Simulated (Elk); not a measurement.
# Eigenvalues along a path: Mg (fcc type)

```
cell (Å)
  0.0000 2.2552 2.2552
  2.2552 0.0000 2.2552
  2.2552 2.2552 0.0000
atom  nuclear charge  fractional position
  1  12.00  0.0000 0.0000 0.0000
```

This is a prototype cell at a chosen volume, and whether it is the ground state is a separate question.

All numbers are PBE results (scalar-relativistic) from Elk 11.2.3 (with local patches), with a Γ-centred 15×15×15 k mesh, Fermi–Dirac smearing of 0.054 eV, R·Kmax = 7.5, lmax = 8, sphere radii Mg 2.60 bohr, no spin polarisation. Methods: all-electron APW+lo with Dirac cores.

This run: fcc structure.

Elk's basis wasn't converged run by run.

Path points, in fractions of the reciprocal vectors: Γ (0.000, 0.000, 0.000), X (0.500, 0.000, 0.500), U (0.625, 0.250, 0.625), K (0.375, 0.375, 0.750), L (0.500, 0.500, 0.500), W (0.500, 0.250, 0.750). The distance column jumps between branches of the path. Levels in eV from the Fermi level; bands 5 to 8, counted from the lowest band of the run. The gap is zero.

```
# k(1/Å) point b5 b6 b7 b8
0.000 Γ -6.89 12.39 12.39 12.39
0.199 - -6.74 11.33 11.44 11.44
0.398 - -6.29 9.81 10.12 10.12
0.597 - -5.54 8.49 9.00 9.00
0.796 - -4.50 7.39 7.46 8.12
0.995 - -3.18 4.83 6.72 7.49
1.194 - -1.61 2.50 6.27 7.11
1.393 X -0.19 0.82 6.12 6.98
1.557 - -0.10 0.92 4.78 7.07
1.721 - 0.18 1.17 3.01 7.33
1.886 U 0.64 0.93 2.00 7.76
2.739 K 0.64 0.93 2.00 7.76
2.923 - -0.73 1.38 2.65 8.46
3.108 - -2.31 2.36 3.67 9.38
3.293 - -3.69 3.58 4.93 10.53
3.477 - -4.83 5.04 6.39 11.90
3.662 - -5.73 6.75 8.03 13.50
3.847 - -6.37 8.68 9.76 12.91
4.031 - -6.76 10.80 11.43 12.52
4.216 Γ -6.89 12.39 12.39 12.39
4.417 - -6.74 10.33 12.07 12.07
4.618 - -6.28 7.58 11.58 11.58
4.819 - -5.51 4.98 11.24 11.24
5.020 - -4.45 2.59 11.11 11.11
5.221 - -3.11 0.44 11.18 11.18
5.423 L -1.67 -1.26 11.30 11.30
5.587 - -1.58 -1.16 9.78 10.26
5.751 - -1.30 -0.86 7.84 8.61
5.915 - -0.83 -0.37 6.04 6.96
6.079 - -0.17 0.28 4.42 5.45
6.243 - 0.67 1.02 3.01 4.19
6.408 W 1.47 1.47 2.00 3.56
6.582 - 0.75 1.69 2.41 4.07
6.756 - 0.23 1.24 3.56 5.11
6.930 - -0.08 0.93 4.91 6.28
7.104 X -0.19 0.82 6.12 6.98
```

Cost: the Elk run behind this took 9.2 s (wall time) on one thread of Arm Neoverse V1. Command: `OMP_NUM_THREADS=1 elk`. The host was shared with other jobs.
